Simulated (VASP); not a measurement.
# Gap of LiH, level by level

Aim: the band gap of LiH at many levels of theory on one cell, with the cost of each. The levels: LDA, PBE, r2SCAN, TB-mBJ, SCAN, BLYP, HSE06, r2SCANh, PBE-EpsX, HSE03 and HSEsol. LASPH is on for some levels and off for others; the table marks which. The start is a cell from a database of measured crystal structures.

Method: LDA; plane waves and PAW (Li_sv, H), in the first sound run; inputs show where later runs differ, in VASP 6.6.1.

The database entry behind the starting cell differs from later determinations by our own check (the deuteride, about 0.2 % short), so it need not match the best structure at ambient conditions.

### Step 1. Starting point

The structure is cubic, space group Fm-3m (No. 225). The conventional cell has a = 4.074 Å, b = 4.074 Å, c = 4.074 Å, α = 90.00°, β = 90.00°, γ = 90.00°. Nearest to Li lie 6 H at 2.04 Å. Nearest to H lie 6 Li at 2.04 Å. Farther neighbours are not listed.

### Step 2. Bands with LDA

Levels along the symmetry lines show where the bands peak and cross; KPOINTS_OPT computes them in the converged potential. LDA, the lowest rung, knows the local density alone.

The input, INCAR:

```
SYSTEM = LiH
PREC = Accurate
ENCUT = 650
EDIFF = 1E-06
NELM = 100
ISMEAR = 0
SIGMA = 0.02
LREAL = .FALSE.
ALGO = Normal
GGA = CA
NBANDS = 14
LORBIT = 11
LWAVE = .FALSE.
LCHARG = .FALSE.
KPAR = 4
```

The input, POSCAR:

```
LiH
1.0
    0.0000000000      2.0367500000      2.0367500000
    2.0367500000      0.0000000000      2.0367500000
    2.0367500000      2.0367500000      0.0000000000
Li H
1 1
Direct
    0.0000000000      0.0000000000      0.0000000000
    0.5000000000      0.5000000000      0.5000000000
```

The input, KPOINTS:

```
Automatic mesh
0
Gamma
6 6 6
0 0 0
```

The input, KPOINTS_OPT:

```
Line mode
16
Line-mode
Reciprocal
  0.00000000   0.00000000   0.00000000 GAMMA
  0.50000000   0.00000000   0.50000000 X

  0.50000000   0.00000000   0.50000000 X
  0.50000000   0.25000000   0.75000000 W

  0.50000000   0.25000000   0.75000000 W
  0.37500000   0.37500000   0.75000000 K

  0.37500000   0.37500000   0.75000000 K
  0.00000000   0.00000000   0.00000000 GAMMA

  0.00000000   0.00000000   0.00000000 GAMMA
  0.50000000   0.50000000   0.50000000 L

  0.50000000   0.50000000   0.50000000 L
  0.62500000   0.25000000   0.62500000 U

  0.62500000   0.25000000   0.62500000 U
  0.50000000   0.25000000   0.75000000 W

  0.50000000   0.25000000   0.75000000 W
  0.50000000   0.50000000   0.50000000 L

  0.50000000   0.50000000   0.50000000 L
  0.37500000   0.37500000   0.75000000 K

  0.62500000   0.25000000   0.62500000 U
  0.50000000   0.00000000   0.50000000 X
```

The projector-augmented-wave data sets are Li_sv and H (PBE family, release 64).

Launch:

```console
$ mpirun -np 4 vasp_std
```

Numbers of over 12 decimals in the logs are rounded to 6 here.

Output:

```text
[banner, memory and clock lines left out]
running    4 mpi-ranks, on    1 nodes
 distrk:  each k-point on    1 cores,    4 groups
 distr:  one band on    1 cores,    1 groups

 POSCAR found type information on POSCAR LiH
 POSCAR found :  2 types and       2 ions
|                                                                             |
|               ----> ADVICE to this user running VASP <----                  |
|                                                                             |
|     You enforced a specific xc type in the INCAR file but a different       |
|     [... a line on the potential file left out ...]
|     I HOPE YOU KNOW WHAT YOU ARE DOING!                                     |
|                                                                             |

 LDA part: xc-table for (Slater(with rela. corr.)+CA(PZ))
 , standard interpolation
 POSCAR, INCAR and KPOINTS ok, starting setup
 FFT: planning ... GRIDC
 FFT: planning ... GRID_SOFT
 FFT: planning ... GRID
 WAVECAR not read
 entering main loop
       N       E                     dE             d eps       ncg     rms          rms(c)
DAV:   1     0.943608186926E+00    0.94361E+00   -0.15335E+03   448   0.316E+02
DAV:   2    -0.636186622609E+01   -0.73055E+01   -0.72346E+01   620   0.581E+01
DAV:   3    -0.649681965840E+01   -0.13495E+00   -0.13482E+00   558   0.607E+00
DAV:   4    -0.649734623715E+01   -0.52658E-03   -0.52657E-03   526   0.395E-01
DAV:   5    -0.649734858049E+01   -0.23433E-05   -0.23434E-05   576   0.236E-02    0.265E+00
DAV:   6    -0.633014011994E+01    0.16721E+00   -0.14312E-01   532   0.760E-01    0.130E+00
DAV:   7    -0.627661754679E+01    0.53523E-01   -0.15370E-01   594   0.876E-01    0.191E-01
DAV:   8    -0.627729889669E+01   -0.68135E-03   -0.27587E-03   540   0.288E-01    0.285E-02
DAV:   9    -0.627727771438E+01    0.21182E-04   -0.73868E-05   586   0.217E-02    0.715E-03
DAV:  10    -0.627727738489E+01    0.32948E-06   -0.22532E-06   498   0.895E-03
   1 F= -.62772774E+01 E0= -.62772774E+01  d E =-.642505E-46
 Start KPOINTS_OPT (optional k-point list driver)
k-point batch [1-16\160]
       N       E                     dE             ncg
DAV:   1    -0.136399766348E+04   -0.32356E+04      448
DAV:   2    -0.150059767336E+04   -0.13660E+03      606
DAV:   3    -0.150309785079E+04   -0.25002E+01      546
DAV:   4    -0.150311743904E+04   -0.19588E-01      534
DAV:   5    -0.150311761876E+04   -0.17972E-03      550
DAV:   6    -0.150311762116E+04   -0.24014E-05      496
DAV:   7    -0.150311762119E+04   -0.28733E-07      478
[...]
k-point batch [145-160\160]
       N       E                     dE             ncg
DAV:   1    -0.127449181168E+04   -0.47847E+04      448
DAV:   2    -0.139763561472E+04   -0.12314E+03      660
DAV:   3    -0.139997907668E+04   -0.23435E+01      610
DAV:   4    -0.139998623309E+04   -0.71564E-02      550
DAV:   5    -0.139998626277E+04   -0.29683E-04      642
DAV:   6    -0.139998626295E+04   -0.17966E-06      514
```

Wall time 19 s (4 MPI ranks of AMD EPYC 7571, shared host); peak memory 0.4 GiB.

Lines that name or quote the potential files are left out of all logs, and their timing lines are given in words.

Parts of OUTCAR (step 2):

```text
ion  position               nearest neighbor table
   1  0.000  0.000  0.000-
   2  0.500  0.500  0.500-

  LATTYP: Found a face centered cubic cell.
 ALAT       =     4.0735000000

 Subroutine GETGRP returns: Found 48 space group operations
 (whereof 48 operations were pure point group operations)

The static configuration has the point symmetry O_h .

 Found     16 irreducible k-points:

   k-points           NKPTS =     16   k-points in BZ     NKDIM =     16   number of bands    NBANDS=     14

   dimension x,y,z NGX =    24 NGY =   24 NGZ =   24
   dimension x,y,z NGXF=    48 NGYF=   48 NGZF=   48

   ENCUT  =  650.0 eV  47.77 Ry    6.91 a.u.   5.99  5.99  5.99*2*pi/ulx,y,z

   NELECT =       4.0000    total number of electrons

 k-points in reciprocal lattice and weights: Automatic mesh
   0.00000000  0.00000000  0.00000000       0.005
   0.16666667  0.00000000  0.00000000       0.037
   0.33333333  0.00000000  0.00000000       0.037
   0.50000000  0.00000000  0.00000000       0.019
   0.16666667  0.16666667  0.00000000       0.028
   0.33333333  0.16666667  0.00000000       0.111
   0.50000000  0.16666667  0.00000000       0.111
  -0.33333333  0.16666667  0.00000000       0.111
  -0.16666667  0.16666667  0.00000000       0.056
[...]
-0.33333333  0.33333333  0.16666667       0.111
  -0.33333333  0.50000000  0.16666667       0.056

 average (electrostatic) potential at core
       1 -62.6678       2 -33.4399

 E-fermi :   0.0540

 k-point     1 :       0.0000    0.0000    0.0000
  band No.  band energies     occupation
      1     -43.5088      2.00000
      2      -5.5219      2.00000
      3      15.3686      0.00000
      4      16.6653      0.00000
      5      16.6653      0.00000
      6      16.6653      0.00000
      7      21.5437      0.00000
    ...

 k-point     2 :       0.1667    0.0000    0.0000
  band No.  band energies     occupation
      1     -43.4978      2.00000
      2      -5.0487      2.00000
      3      11.7367      0.00000
      4      15.1855      0.00000
      5      15.9188      0.00000
      6      15.9188      0.00000
      7      21.3149      0.00000
    ...

 k-point     3 :       0.3333    0.0000    0.0000
  band No.  band energies     occupation
      1     -43.4755      2.00000
      2      -3.7686      2.00000
      3       6.7211      0.00000
      4      13.5634      0.00000
      5      15.3071      0.00000
      6      15.3071      0.00000
      7      19.5880      0.00000
    ...

  Total       -0.4302448     -0.4302448     -0.4302448     -0.0000000      0.0000000     -0.0000000
  in kB      -40.7927588    -40.7927588    -40.7927588     -0.0000000      0.0000000     -0.0000000
  external PRESSURE =     -40.7927588 kB  Pullay stress =       0.0000000 kB

  energy-cutoff  :      650.00
  volume of cell :       16.90
      direct lattice vectors                 reciprocal lattice vectors
     0.000000000  2.036750000  2.036750000    -0.245489137  0.245489137  0.245489137
     2.036750000  0.000000000  2.036750000     0.245489137 -0.245489137  0.245489137
     2.036750000  2.036750000  0.000000000     0.245489137  0.245489137 -0.245489137

 POSITION                                       TOTAL-FORCE (eV/Angst)
 -----------------------------------------------------------------------------------
      0.00000      0.00000      0.00000        -0.000000     -0.000000      0.000000
      2.03675      2.03675      2.03675         0.000000      0.000000     -0.000000
 -----------------------------------------------------------------------------------
    total drift:                                0.000000     -0.000000     -0.000000

  FREE ENERGIE OF THE ION-ELECTRON SYSTEM (eV)
  ---------------------------------------------------
  free  energy   TOTEN  =        -6.2772773849 eV

  energy  without entropy=       -6.2772773849  energy(sigma->0) =       -6.27727738

 total charge
# of ion       s       p       d       tot
------------------------------------------
    1        2.021   0.077   0.000   2.098
    2        0.515   0.002   0.000   0.517
--------------------------------------------------
tot          2.536   0.079   0.000   2.615

[... 3 further parts left out ...]
```

The PAW data sets were made with PBE, though LDA sets exist; this is a small mismatch. At this level the cell is under a tension of 4.1 GPa, so at these settings it is away from equilibrium.

Numbers from this step:

| Item | Value |
| --- | --- |
| SCF cycles | 10 |
| electrons | 4 |
| bands | 14 |
| irreducible k-points | 16 |
| symmetry operations | 48 |
| free energy (TOTEN) | -6.277 eV |
| Fermi energy | 0.054 eV |
| pressure | -4.079 GPa |
| metallic | no |
| least gap on mesh and path | 2.645 eV |
| least direct gap on mesh and path | 2.645 eV |
| valence top at k | 0.5, 0.5, 0 |
| conduction bottom at k | 0.5, 0.5, 0 |
| least direct gap at k | 0.5, 0.5, 0 |

Electronic bands along the path, in eV, zero at the valence-band top; v1 is the highest filled band, c1 the lowest empty one:

```tsv
point	v1	c1	c2
Γ	-5.38	15.51	16.81
0.47 of the way	-4.08	10.59	12.55
X	0.00	2.65	10.14
0.53 of the way	-0.13	3.28	7.33
W	-0.23	4.85	4.85
0.53 of the way	-0.41	3.99	6.35
K	-0.52	3.75	7.11
0.53 of the way	-4.00	10.00	10.02
Γ	-5.38	15.51	16.81
0.53 of the way	-4.20	8.69	14.27
L	-2.62	4.52	13.09
0.47 of the way	-2.02	4.62	9.54
U	-0.52	3.75	7.11
0.47 of the way	-0.41	3.99	6.35
W	-0.23	4.85	4.85
0.47 of the way	-1.61	4.70	8.00
L	-2.62	4.52	13.09
0.53 of the way	-1.85	4.63	8.90
K	-0.52	3.75	7.11
jump to U	-0.52	3.75	7.11
0.53 of the way	-0.08	2.89	8.71
X	0.00	2.65	10.14
```

Of the projections kept (Li, H), the largest for each band there; the rest of the weight can lie on other orbitals:

```tsv
point	v1	c1	c2
Γ	H 0.72	H 0.81	Li 0.97
X	H 0.95	Li 0.91	Li 0.94
W	H 0.92	Li 0.92	Li 0.92
K	H 0.90	Li 0.92	Li 0.77
Γ	H 0.72	H 0.81	Li 0.97
L	H 0.79	Li 0.86	H 0.54
```

The electronic bands as a text plot (rows in eV, shown from -5.4 to 4.9 only):

```
    4.6 |             +   +              +++++    +++++++++++
    4.2 |            + + +                    +  +
    3.8 |       +   +   +                      ++            +
    3.4 |                                                     +
    2.9 |         ++                                           +
    2.5 |        +                                              +
    2.1 |
    1.7 |
    1.2 |
    0.8 |
    0.4 |
   -0.1 |        ******                           *            **
   -0.5 |              **                      *** *         **
   -0.9 |       *        *                    *     *
   -1.3 |                 *                  *              *
   -1.8 |                                            *     *
   -2.2 |      *           *                *         *   *
   -2.6 |                   *            ***           ***
   -3.0 |     *                         *
   -3.5 |    *               *         *
   -3.9 |
   -4.3 |   *                 *       *
   -4.7 |                      *     *
   -5.2 |***                    *****
         Γ       X    W  K        Γ      L     U  W     L   K|U X
```

The gap is 2.65 eV, direct at X.

### Step 3. Bands with PBE

This step: PBE; plane waves and PAW (Li_sv, H) (VASP 6.6.1).

PBE, the usual starting point, adds the gradient of the density.

INCAR, as its differences from that of step 2:

```diff
@@ -9,3 +9,3 @@
 ALGO = Normal
-GGA = CA
+GGA = PE
 NBANDS = 14
```

POSCAR is that of step 2.

KPOINTS is that of step 2.

KPOINTS_OPT is that of step 2.

Launch:

```console
$ mpirun -np 4 vasp_std
```

Output:

```text
[banner, memory and clock lines left out]
running    4 mpi-ranks, on    1 nodes
 distrk:  each k-point on    1 cores,    4 groups
 distr:  one band on    1 cores,    1 groups

 POSCAR found type information on POSCAR LiH
 POSCAR found :  2 types and       2 ions
 LDA part: xc-table for (Slater+PW92), standard interpolation
 POSCAR, INCAR and KPOINTS ok, starting setup
 FFT: planning ... GRIDC
 FFT: planning ... GRID_SOFT
 FFT: planning ... GRID
 WAVECAR not read
 entering main loop
       N       E                     dE             d eps       ncg     rms          rms(c)
DAV:   1     0.129582280303E+01    0.12958E+01   -0.15390E+03   448   0.317E+02
DAV:   2    -0.622194741167E+01   -0.75178E+01   -0.74440E+01   626   0.588E+01
DAV:   3    -0.636243277161E+01   -0.14049E+00   -0.14036E+00   550   0.631E+00
DAV:   4    -0.636293981728E+01   -0.50705E-03   -0.50704E-03   526   0.398E-01
DAV:   5    -0.636294232474E+01   -0.25075E-05   -0.25075E-05   570   0.257E-02    0.286E+00
DAV:   6    -0.618018157391E+01    0.18276E+00   -0.14130E-01   556   0.778E-01    0.142E+00
DAV:   7    -0.611995025250E+01    0.60231E-01   -0.17228E-01   582   0.978E-01    0.217E-01
DAV:   8    -0.612172999638E+01   -0.17797E-02   -0.35628E-03   550   0.271E-01    0.388E-02
DAV:   9    -0.612167135891E+01    0.58637E-04   -0.11537E-04   592   0.288E-02    0.508E-03
DAV:  10    -0.612166780015E+01    0.35588E-05   -0.45947E-06   514   0.114E-02    0.246E-03
DAV:  11    -0.612166713192E+01    0.66823E-06   -0.16814E-07   352   0.122E-03
   1 F= -.61216671E+01 E0= -.61216671E+01  d E =-.254701E-78
 Start KPOINTS_OPT (optional k-point list driver)
k-point batch [1-16\160]
       N       E                     dE             ncg
DAV:   1    -0.138763136570E+04   -0.32592E+04      448
DAV:   2    -0.152716281944E+04   -0.13953E+03      602
DAV:   3    -0.152992753190E+04   -0.27647E+01      546
DAV:   4    -0.152994676476E+04   -0.19233E-01      514
DAV:   5    -0.152994693251E+04   -0.16775E-03      550
DAV:   6    -0.152994693442E+04   -0.19137E-05      504
DAV:   7    -0.152994693444E+04   -0.20584E-07      456
[...]
k-point batch [145-160\160]
       N       E                     dE             ncg
DAV:   1    -0.130021694317E+04   -0.48104E+04      448
DAV:   2    -0.142743007884E+04   -0.12721E+03      652
DAV:   3    -0.142988892102E+04   -0.24588E+01      610
DAV:   4    -0.142989671647E+04   -0.77954E-02      556
DAV:   5    -0.142989675389E+04   -0.37421E-04      646
DAV:   6    -0.142989675416E+04   -0.26327E-06      528
```

Elapsed: 20 s, on 4 MPI ranks; peak memory 0.42 GiB.

From OUTCAR (step 3):

```text
The static configuration has the point symmetry O_h .

 Found     16 irreducible k-points:

   NELECT =       4.0000    total number of electrons

 E-fermi :   0.1342

 k-point     1 :       0.0000    0.0000    0.0000
  band No.  band energies     occupation
      1     -44.4658      2.00000
      2      -5.3820      2.00000
      3      15.3459      0.00000
      4      17.2746      0.00000
      5      17.2746      0.00000
      6      17.2746      0.00000
      7      21.9037      0.00000
    ...

 k-point     2 :       0.1667    0.0000    0.0000
  band No.  band energies     occupation
      1     -44.4564      2.00000
      2      -4.9052      2.00000
      3      11.9955      0.00000
      4      15.4004      0.00000
      5      16.4899      0.00000
      6      16.4899      0.00000
      7      21.7680      0.00000
    ...

  Total       -0.1967077     -0.1967077     -0.1967077      0.0000000     -0.0000000     -0.0000000
  in kB      -18.6504252    -18.6504252    -18.6504252      0.0000000     -0.0000000     -0.0000000
  external PRESSURE =     -18.6504252 kB  Pullay stress =       0.0000000 kB

 POSITION                                       TOTAL-FORCE (eV/Angst)
 -----------------------------------------------------------------------------------
      0.00000      0.00000      0.00000         0.000000      0.000000      0.000000
      2.03675      2.03675      2.03675         0.000000     -0.000000     -0.000000
 -----------------------------------------------------------------------------------
    total drift:                                0.000000     -0.000000     -0.000000

  FREE ENERGIE OF THE ION-ELECTRON SYSTEM (eV)
  ---------------------------------------------------
  free  energy   TOTEN  =        -6.1216671319 eV

  energy  without entropy=       -6.1216671319  energy(sigma->0) =       -6.12166713

 total charge
# of ion       s       p       d       tot
------------------------------------------
    1        2.019   0.055   0.000   2.074
    2        0.538   0.002   0.000   0.539
--------------------------------------------------
tot          2.557   0.057   0.000   2.614

[... 8 parts as in an earlier step ...]

[... 5 further parts left out ...]
```

Numbers from this step:

* SCF cycles: 11
* free energy (TOTEN): -6.122 eV
* Fermi energy: 0.1342 eV
* pressure: -1.865 GPa
* least gap on mesh and path: 3.012 eV
* least direct gap on mesh and path: 3.012 eV
* conduction bottom at k: 0.5, 0, 0.5
* least direct gap at k: 0.5, 0, 0.5

The electronic bands at the labelled points (eV, zero at the valence-band top; v1 is the highest filled band, c1 the lowest empty one):

```tsv
point	v1	c1	c2
Γ	-5.25	15.47	17.40
0.47 of the way	-3.95	10.70	13.01
X	0.00	3.01	10.58
0.53 of the way	-0.12	3.64	7.72
W	-0.21	5.23	5.23
0.53 of the way	-0.38	4.36	6.69
K	-0.48	4.12	7.41
0.53 of the way	-3.87	10.16	10.42
Γ	-5.25	15.47	17.40
0.53 of the way	-4.07	8.96	14.43
L	-2.49	4.80	13.25
0.47 of the way	-1.91	4.93	9.79
U	-0.48	4.12	7.41
0.47 of the way	-0.38	4.36	6.69
W	-0.21	5.23	5.23
0.47 of the way	-1.51	5.02	8.29
L	-2.49	4.80	13.25
0.53 of the way	-1.74	4.95	9.16
K	-0.48	4.12	7.41
jump to U	-0.48	4.12	7.41
0.53 of the way	-0.07	3.25	9.09
X	0.00	3.01	10.58
```

Of the projections kept (Li, H), the largest for each band there; the rest of the weight can lie on other orbitals:

```tsv
point	v1	c1	c2
Γ	H 0.73	H 0.81	Li 0.95
X	H 0.96	Li 0.88	Li 0.91
W	H 0.95	Li 0.89	Li 0.89
K	H 0.93	Li 0.89	Li 0.75
Γ	H 0.73	H 0.81	Li 0.95
L	H 0.85	Li 0.85	H 0.61
```

The electronic bands as a text plot (rows in eV, shown from -5.3 to 5.2 only):

```
    5.0 |             +   +              +++++    +++++++++++
    4.6 |            + + +                    +  +
    4.1 |       +   +   +                      ++            +
    3.7 |                                                     +
    3.3 |         ++                                           +
    2.8 |        +                                              +
    2.4 |
    2.0 |
    1.5 |
    1.1 |
    0.6 |
    0.2 |        *                                              *
   -0.2 |         ******                        ***           **
   -0.7 |       *       **                    **   *         *
   -1.1 |                 *                         *       *
   -1.5 |                                    *       *     *
   -2.0 |      *           *                *         *   *
   -2.4 |                   *            ***           ***
   -2.9 |                               *
   -3.3 |     *              *         *
   -3.7 |    *
   -4.2 |   *                 *       *
   -4.6 |                      *     *
   -5.0 |***                    *****
         Γ       X    W  K        Γ      L     U  W     L   K|U X
```

The gap is 3.01 eV, direct at X. Against LDA that is +0.37 eV; the cost is about the same.

[end of part 1 of 6]

[Lines on the potential files, build, host, timing and source positions are cut from VASP's logs without a mark.]

[Logs are printed without paths, hosts, clocks, repeated set-up lines and the standing remarks that a program may print on its own settings, such as how far it seeks lower states.]

[Hosts, paths, dates, database ids (printed as entryN), source tags and the programs' standing remarks are cut or masked in the printed files.]

[A measured line is paired with the nearest computed mode of its activity, which favours agreement.]

[In band tables of VASP the shares of atoms and orbitals are scaled to a sum of 1 inside the atoms' spheres.]
